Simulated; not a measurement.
An input:

```yaml
crystal:
  lattice:
    - [0.0, 2.4946408835, 2.4946408835]
    - [2.4946408835, 0.0, 2.4946408835]
    - [2.4946408835, 2.4946408835, 0.0]
  atoms:
    - { symbol: Pb, position: [0.0, 0.0, 0.0] }
hamiltonian:
  xc: r2scan
  pseudopotentials:
    kind: paw
    paw:
      Pb: "pseudopotentials/Pb.paw"
basis:
  ecutwfc: 500
  fft_grid_basis: typed
kpoints:
  mp_grid: { grid: [11, 11, 11], shift: [0, 0, 0] }
magnetization:
  spin_polarized: false
scf:
  occupations: { method: gaussian, width: 0.1 }
  lower_state_search: "off"
output:
  stress: true
```

Output

```
Engine: dft, aarch64-unknown-linux-gnu
Pseudopotentials: kind: paw
Pseudopotential: Pb, paw, valence charge 14, recommended cutoff 500 eV (meta_gga) 
Functional definition: r2SCAN
  parameter k0 = 0.174
  parameter k1 = 0.065
  parameter a1 = 4.9479
  exchange = r2scan_x(k0 = k0, k1 = k1, a1 = a1)
  correlation = r2scan_c
Crystal: 1 atoms, lattice volume = 31.049 Å³
Basis set: ecut = 500 eV, 749 PW (Γ), exchange–correlation on 108×108×108 points (64 copies of the dense FFT grid, shifted against one another)
Bands: 11, of which v1, the nominal top of the filled ones, is band 7 counted from 1 (6 counted from 0)
Symmetry: 48 space group operations
Space group: Fm-3m (ITA 225), of the structure as read, at distance tolerance 3.1e-5 Å
k-points: 56 of 1331
Non-local potential: Pb, projectors of the file, l = 0: 2, l = 1: 2, l = 2: 2, l = 3: 2
PAW form: soft (Blöchl's): semilocal exchange-correlation on the pseudo side does not see the compensation charge
PAW frozen core: Pb, regenerated for the run's functional (the file was generated under x = pbe(κ = 0.804, μ = 0.2195149727645171), c = pbe(β = 0.06672455060314922))
PAW one-centre angular grid: Pb, 590 points (default); XC on 160 Gauss nodes
Initial density: superposition of atomic densities (neutral atoms: chi_scale 0, normalization atom), corrected by the library's trained network
Initial wavefunctions: pseudopotential atomic-orbital guess
Functional: x = r2scan, c = r2scan; τ floored in thin density (d = 2e-4 eV/Å³)
SCF iter   1: F=-11920.857534 eV  HF=-11920.861701 eV  |F-HF|=4.17e-3  |Δ(HF+E_count)|=         —  Δρ=6.57e-3  dr2=9.20e-3  dr2_τ=5.70e-4  ethr=1.77e-3  ⟨swp⟩=5.8  Hψ=4174  notcnv=0
SCF iter   2: F=-11920.860136 eV  HF=-11920.861190 eV  |F-HF|=1.05e-3  |Δ(HF+E_count)|=   5.11e-4  Δρ=3.06e-3  dr2=2.19e-3  dr2_τ=5.56e-5  ethr=6.57e-5  ⟨swp⟩=2.9  Hψ=1559  notcnv=0  defer=5
SCF iter   3: F=-11920.860910 eV  HF=-11920.860863 eV  |F-HF|=4.73e-5  |Δ(HF+E_count)|=   3.28e-4  Δρ=3.00e-4  dr2=3.06e-5  dr2_τ=2.02e-6  ethr=1.56e-5  ⟨swp⟩=2.1  Hψ=969  notcnv=0  defer=5
SCF iter   4: F=-11920.860921 eV  HF=-11920.860919 eV  |F-HF|=1.81e-6  |Δ(HF+E_count)|=   5.61e-5  Δρ=1.05e-4  dr2=3.16e-6  dr2_τ=1.73e-7  ethr=2.19e-7  ⟨swp⟩=3.0  Hψ=986  notcnv=0  defer=5
SCF iter   5: F=-11920.860921 eV  HF=-11920.860921 eV  |F-HF|=3.08e-8  |Δ(HF+E_count)|=   2.65e-6  Δρ=2.82e-5  dr2=1.63e-7  dr2_τ=6.56e-9  ethr=2.26e-8  ⟨swp⟩=2.2  Hψ=946  notcnv=0  defer=5
SCF iter   6: F=-11920.860922 eV  HF=-11920.860922 eV  |F-HF|=2.55e-11  |Δ(HF+E_count)|=   7.72e-8  Δρ=3.49e-6  dr2=3.75e-9  dr2_τ=1.06e-10  ethr=7.14e-10  ⟨swp⟩=4.2  Hψ=1870  notcnv=0
SCF 1 converged in 6 iterations: F = -11920.860922 eV  dr2 = 3.75e-9
SCF converged after 6 iterations
Free energy (F): -11920.860922 eV
Harris-Foulkes:  -11920.860922 eV  (|F-HF|=2.55e-11)
Internal energy: -11920.859527 eV  (E = F + TS)
E sigma→0 (E₀):  -11920.860224 eV
Entropy (-TS):   -0.001394 eV (-1.394 meV/atom)
Fermi energy:    10.626057 eV
--- Per-component energies (eV) ---
  E_band       = -50.021233
  E_kinetic    = 288.271425
  E_local      = -1032.964817  (includes V_loc(G=0)·N_el)
  E_nonlocal   = 350.335680
  E_hartree    = 411.069036
  E_xc         = -207.910570
  E_vxc        = -144.880135  (∫ρ·V_xc dr)
  E_paw        = -10433.846354  (= ΣΔE_a)
  E_vpaw       = -343.667213  (= ΣTr[D̂ρ^β])
  E_aug_tail   = 0.000020  (compensation charges beyond the density's cutoff)
  E_vtau       = 10.748022  (kinetic-family band-sum trace: ∫τ·v_τ [+ j·A + Jᵃ·Aᵃ] dr)
  E_ewald      = -1296.779450
  E_core_change = 0.965502  (= ΣΔE_core)
  E_smearing   = -0.001394  (= −TS)
  E_closure    = -0.000000  (closes the sum)
  Σ components = -11920.860922   (vs F -11920.860922, Δ=0.00e0)
--- Stress (GPa, compression-positive) ---
       -0.030483       0.000000       0.000000
        0.000000      -0.030483       0.000000
        0.000000       0.000000      -0.030483
  P = ⅓ Tr σ = -0.0305 GPa (-0.305 kbar)
```

Command:

```sh
dft run input.yaml --threads 2 --pin off --max-ram 5120MiB --backend cpu --events-out ev --progress --plain --runs-dir out
```

On 2 threads of Arm Neoverse V1 (shared host) this took about 1.8 s of wall time and 3.2 s of CPU time, with 0.36 GiB at the peak.
